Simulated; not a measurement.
Method: DFT PBE, scalar-relativistic, plane waves, PAW. All cells share a 420 eV cutoff and Γ-centred k meshes spaced at most about 0.3 Å⁻¹ (2π included). No spin polarisation in the final relaxations.

All energies are static (0 K, no zero-point motion).

Two forms of ScAl3N4 were relaxed alike.

A.

```
CELL_PARAMETERS angstrom
-2.12676 2.12676 4.12908
2.12676 -2.12676 4.12908
2.12676 2.12676 -4.12908
ATOMIC_POSITIONS crystal
Sc 0.00000 0.00000 0.00000
Al 0.50000 0.50000 0.00000
Al 0.75000 0.25000 0.50000
Al 0.25000 0.75000 0.50000
N 0.73755 0.73755 0.00000
N 0.26245 0.26245 0.00000
N 0.50000 0.00000 0.50000
N 0.00000 0.50000 0.50000
```

B.

```
CELL_PARAMETERS angstrom
4.21604 0.00000 0.00000
0.00000 4.21604 0.00000
0.00000 0.00000 4.21604
ATOMIC_POSITIONS crystal
Sc 0.00000 0.00000 0.00000
Al 0.50000 0.00000 0.50000
Al 0.50000 0.50000 0.00000
Al 0.00000 0.50000 0.50000
N 0.00000 0.50000 0.00000
N 0.50000 0.50000 0.50000
N 0.00000 0.00000 0.50000
N 0.50000 0.00000 0.00000
```

Question: Which arrangement of the elements on these sites is preferred, and by what margin?

Answer: A is lower, by 39 meV/atom. The two share one framework of sites and differ in which element sits where. A has Sc and Al ordered on rock salt sites, space group I4/mmm (No. 139), 9.3 Å³/atom and a gap of 1.96 eV on its mesh; B has Sc and Al ordered on rock salt sites, space group Pm-3m (No. 221), 9.4 Å³/atom and a gap of 2.11 eV. Counting N atoms around Al and Sc (those within 1.25 times the shortest such distance or 1.15 times the sum of covalent radii), A and B both have Sc 6, Al 6. Both come from invented guesses. A third cell relaxed alike, in P-4m2, lies 94 meV/atom below the lower of the two.

Kohn–Sham gaps at this level usually fall short of measured ones. Cells relaxed within their symmetry can be saddle points.

Run times: 3 of the runs behind this (PBE cell relaxation; inputs of 8 atoms) took 3.6 to 17 s of wall time each, on one thread of Intel Xeon 6975P-C (Granite Rapids). Launch command: `dft run input.yaml --threads 1 --pin off --max-ram 2560MiB --backend cpu --events-out ev --progress --plain --runs-dir out`. The hosts were shared, so the times are rough. The program was a development build.
